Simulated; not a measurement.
Crystal: TePt.

```
Pt Te
1.0
     3.95488    0.00000    0.00000
    -1.97744    3.42502    0.00000
     0.00000    0.00000    3.85976
Pt Te
1 1
Cartesian
  0.0271 0.0113 -0.0529
  1.9246 1.1282 1.9510
```

The cell comes from a database or a generator and needn't be the stable form of this composition.

The cell isn't the ideal one: atoms moved at random, drawn with an rms of 0.05 Å.

A run of the program on this cell left the log below. Logs are shortened: lines on timing, memory, paths and dates and some standing lists are left out, and cuts for length are marked.

```text
Warning: RAYON_NUM_THREADS=2 ignored (pool sized by the plan → 2); use --threads N
Engine: dft, x86_64-unknown-linux-gnu
Pseudopotentials: kind: paw
Pseudopotential: Pt, paw, valence charge 18, recommended cutoff 420 eV (normal), Pt.paw
Pseudopotential: Te, paw, valence charge 16, recommended cutoff 420 eV (normal), Te.paw
Functional definition: PBE
  parameter kappa = 0.804
  parameter beta = 0.06672455060314922
  exchange = pbe_x(kappa = kappa, mu = beta*pi^2/3)
  correlation = pbe_c(beta = beta)
Crystal: 2 atoms, lattice volume = 52.283 Å³
Basis set: ecut = 420 eV, 1057 PW (Γ), exchange–correlation on 54×54×54 points (8 copies of the dense FFT grid, shifted against one another)
Bands: 21, of which v1, the nominal top of the filled ones, is band 17 counted from 1 (16 counted from 0)
Symmetry: 1 space group operations
Space group: P1 (ITA 1), of the structure as read, at distance tolerance 3.7e-5 Å
k-points: 226 of 448 (time reversal used)
Non-local potential: Pt, projectors of the file, l = 0: 3, l = 1: 2, l = 2: 2, l = 3: 1
Non-local potential: Te, projectors of the file, l = 0: 2, l = 1: 2, l = 2: 2, l = 3: 2
PAW form: soft (Blöchl's): semilocal exchange-correlation on the pseudo side does not see the compensation charge
PAW one-centre angular grid: Pt, 590 points (default); XC on 64 Gauss nodes
PAW one-centre angular grid: Te, 590 points (default); XC on 64 Gauss nodes
Initial density: superposition of atomic densities (neutral atoms: chi_scale 0, normalization atom), corrected by the library's trained network
Initial wavefunctions: pseudopotential atomic-orbital guess
Functional: x = pbe(κ = 0.804, μ = 0.2195149727645171), c = pbe(β = 0.06672455060314922)
SCF iter   1: F=—  HF=-19502.475787 eV  |F-HF|=—  |Δ(HF+E_count)|=         —  Δρ=3.22e-3  dr2=4.17e-3  ethr=1.77e-3  ⟨swp⟩=6.0  Hψ=22774  notcnv=0
preconditioner: auto → Kerker (q_TF=auto, 2.539 Å⁻¹)  [metal: Δε(μ)=0.021 eV  Ē_g=7.700 eV  σ=0.050 eV  W_gap=0.10  n_scr=20 (ndim 8)  ℏωp=20.5 eV  f_vac=0.003  D(μ)=1.57/eV (n_scr^D=8)]
SCF iter   2: F=—  HF=-19502.476332 eV  |F-HF|=—  |Δ(HF+E_count)|=   5.45e-4  Δρ=1.85e-3  dr2=1.55e-3  ethr=1.23e-5  ⟨swp⟩=2.0  Hψ=7851  notcnv=0
SCF iter   3: F=—  HF=-19502.476764 eV  |F-HF|=—  |Δ(HF+E_count)|=   4.32e-4  Δρ=4.07e-4  dr2=1.62e-4  ethr=4.56e-6  ⟨swp⟩=2.0  Hψ=6463  notcnv=0
SCF iter   4: F=—  HF=-19502.476751 eV  |F-HF|=—  |Δ(HF+E_count)|=   1.26e-5  Δρ=1.71e-4  dr2=2.28e-5  ethr=4.77e-7  ⟨swp⟩=2.0  Hψ=6231  notcnv=0
SCF iter   5: F=—  HF=-19502.476760 eV  |F-HF|=—  |Δ(HF+E_count)|=   9.03e-6  Δρ=6.45e-5  dr2=3.38e-6  ethr=6.72e-8  ⟨swp⟩=2.1  Hψ=6382  notcnv=0
SCF iter   6: F=—  HF=-19502.476762 eV  |F-HF|=—  |Δ(HF+E_count)|=   1.55e-6  Δρ=2.43e-5  dr2=3.96e-7  ethr=9.93e-9  ⟨swp⟩=2.0  Hψ=6506  notcnv=0
SCF iter   7: F=-19502.476762 eV  HF=-19502.476762 eV  |F-HF|=1.57e-8  |Δ(HF+E_count)|=   2.08e-7  Δρ=5.98e-6  dr2=2.25e-8  ethr=2.94e-10  ⟨swp⟩=6.0  Hψ=20415  notcnv=0
SCF 1 converged in 7 iterations: F = -19502.476762 eV  dr2 = 2.25e-8
  greatest PAW one-centre occupation: 1.000 electrons in one spin orbital (limit 2), on the Pt atom at site 0 (counted from 0), in its partial waves of l = 0
SCF converged after 7 iterations
Free energy (F): -19502.476762 eV
Harris-Foulkes:  -19502.476762 eV  (|F-HF|=1.57e-8)
Internal energy: -19502.463787 eV  (E = F + TS)
E sigma→0 (E₀):  -19502.470275 eV
Entropy (-TS):   -0.012975 eV (-6.487 meV/atom)
Fermi energy:    12.021789 eV
--- Per-component energies (eV) ---
  E_band       = -534.102757
  E_kinetic    = 814.378151
  E_local      = -3291.699012  (includes V_loc(G=0)·N_el)
  E_nonlocal   = -108.981380
  E_hartree    = 1562.169672
  E_xc         = -383.090033
  E_vxc        = -402.852439  (∫ρ·V_xc dr)
  E_paw        = -14116.868381  (= ΣΔE_a)
  E_vpaw       = -669.287199  (= ΣTr[D̂ρ^β])
  E_aug_tail   = 0.000019  (compensation charges beyond the density's cutoff)
  E_ewald      = -3978.372822
  E_smearing   = -0.012975  (= −TS)
  E_closure    = 0.000000  (closes the sum)
  Σ components = -19502.476762   (vs F -19502.476762, Δ=0.00e0)
--- Forces (eV/Å), atoms counted from 1 ---
  atom   1  Pt     0.10500801     0.02995907    -0.12675380
  atom   2  Te    -0.10499872    -0.02995790     0.12674949
  max |Σ_I F_I| component: 9.29e-6 eV/Å
--- Stress (GPa, compression-positive) ---
       -9.800710      -0.648279      -0.194601
       -0.648279      -9.507335      -0.081133
       -0.194601      -0.081133     -14.680550
  P = ⅓ Tr σ = -11.3295 GPa (-113.295 kbar)
--- Band table (eV; the first three rows and the last of 226) ---
  k-point 0: bands = ["-85.5837", "-39.9043", "-39.8264", "-39.7630", "-25.5678", "-25.5614", "-25.5611", "-25.5570", "-25.5561", "-0.6264", "8.8277", "8.8768", "8.9257", "9.8422", "9.9929", "10.6102", "12.4206", "12.8355", "13.0660", "18.1296", "18.4297"]
  k-point 1: bands = ["-85.5837", "-39.9051", "-39.8263", "-39.7630", "-25.5666", "-25.5614", "-25.5611", "-25.5572", "-25.5563", "-0.4804", "8.3475", "8.9059", "8.9090", "9.7320", "9.8766", "9.9373", "12.9325", "13.0615", "13.8048", "18.5870", "18.6566"]
  k-point 2: bands = ["-85.5837", "-39.9068", "-39.8262", "-39.7629", "-25.5641", "-25.5615", "-25.5612", "-25.5577", "-25.5567", "-0.1024", "6.8244", "8.9030", "9.0780", "9.6432", "9.6957", "10.0116", "12.9611", "13.1378", "15.3297", "19.2699", "19.3200"]
  k-point 225: bands = ["-85.5837", "-39.9077", "-39.8276", "-39.7660", "-25.5617", "-25.5598", "-25.5588", "-25.5574", "-25.5568", "0.9940", "6.9820", "7.5765", "8.1900", "10.2904", "10.3690", "10.5018", "11.0749", "12.0037", "13.5361", "16.7378", "17.8480"]
```

**Question.** What input gives this log?

**Answer.** Single point with PBE, no spin polarisation. The files as run (others can give the same):

input.yaml
```yaml
crystal:
  lattice:
    - [3.95487585, 0.0, 0.0]
    - [-1.97743793, 3.42502296, 0.0]
    - [0.0, 0.0, 3.85976289]
  atoms:
    - { symbol: Pt, position: [0.008509, 0.0033, -0.013705] }
    - { symbol: Te, position: [0.651325, 0.329391, 0.505459] }
hamiltonian:
  xc: pbe
  pseudopotentials: { kind: paw }
kpoints:
  mp_grid: { grid: [8, 8, 7] }
scf:
  occupations: { method: fermi_dirac, width: 0.05 }
output:
  forces: true
  stress: true
  eigenvalues: true
```

Potentials or basis: built-in PAW.
The run is started by
```console
$ dft run input.yaml --threads 2 --pin off --max-ram 5632MiB --backend cpu --events-out ev --progress --plain --runs-dir out
```
